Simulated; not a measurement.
**Si7N: a bulk modulus from differences**

It was reached by relaxing an invented guess, and it needn't be the stable form of this composition.

Method: DFT PBE, scalar-relativistic, plane waves, PAW. The final run on the 16-atom cell used 420 eV, a Γ-centred 6×6×6 mesh, 0.10 eV smearing and no spin polarisation.

```
Si N
1.0
     3.59832    2.07749    6.48011
    -3.59832    2.07749    6.48011
     0.00000   -4.15498    6.48011
Si N
14 2
Direct
  0.43941 0.43941 0.43941
  0.56059 0.56059 0.56059
  0.43703 0.94397 0.43703
  0.56297 0.05603 0.56297
  0.56297 0.56297 0.05603
  0.43703 0.43703 0.94397
  0.96096 0.96096 0.40007
  0.40007 0.96096 0.96096
  0.96096 0.40007 0.96096
  0.59993 0.03904 0.03904
  0.03904 0.03904 0.59993
  0.03904 0.59993 0.03904
  0.94397 0.43703 0.43703
  0.05603 0.56297 0.56297
  0.09489 0.09489 0.09489
  0.90511 0.90511 0.90511
```

The cell was set to several volumes, with shape and atoms relaxed at each where symmetry leaves them free. Pressure is positive in compression, and energies count from the lowest row. No row has a gap on its mesh.

```
row  V (Å³/atom)  P (GPa)  ΔE (meV/atom)
  1       15.986    15.68           96.0
  2       16.531    10.84           51.1
  3       17.076        ?              ?
  4       17.621     3.08            5.1
  5       18.166     0.00            0.0
  6       18.711    -2.62            4.6
  7       19.256    -4.85           17.4
  8       19.982    -7.29           45.2
```

Question: Find B = −V·ΔP/ΔV from rows 4 and 6 and from rows 1 and 2, and from the two its slope B′ and its value B0 at zero pressure.

Answer: Rows 4 and 6 give −(17.621 + 18.711)/2 × (-2.62 − (3.08))/(18.711 − 17.621) = 95.0 GPa at a mean pressure of 0.23 GPa. Rows 1 and 2 give −(15.986 + 16.531)/2 × (10.84 − (15.68))/(16.531 − 15.986) = 144.4 GPa at a mean pressure of 13.26 GPa. So B′ = (144.4 − 95.0)/(13.26 − (0.23)) = 3.79 and B0 = 95.0 − 3.79 × (0.23) = 94.1 GPa. A third-order Birch–Murnaghan fit to all the energies gives B0 = 94.2 GPa and B′ = 4.2.

Question: Estimate the pressure and energy of row 3.

Answer: From row 5, V0 = 18.166 × (1 + (0.00)/94.1) = 18.166 Å³/atom. Murnaghan's form P = (B0/B′)·[(V0/V)^B′ − 1] gives (94.1/3.79) × [(18.166/17.076)^3.79 − 1] = 6.56 GPa; the computed pressure is 6.66 GPa, so the estimate is off by -0.10 GPa. The work of compression from row 4, with the mean of the two pressures, gives ΔE = 5.1 + (6.56 + 3.08)/2 × (17.621 − 17.076)/160.2 × 1000 = 21.5 meV/atom (1 eV/Å³ = 160.2 GPa); the computed value is 21.5 meV/atom.

All volumes keep the k mesh of the relaxed cell. A later test with randomly moved atoms came back to the same energy, though modes that don't fit the test's cell weren't probed.

Wall times with 16 atoms in the input, where recorded: PBE cell relaxation (2 runs), 12 to 47 s each; PBE fixed-volume relaxation (7 runs), 39 to 52 s each. They ran on one thread of AMD EPYC 9R45 (Zen 5). Launch command: `dft run input.yaml --threads 1 --pin off --max-ram 2560MiB --backend cpu --events-out ev --progress --plain --runs-dir out`. This isn't a like-for-like benchmark. The hosts were shared, so the times are rough. The program was a development build.
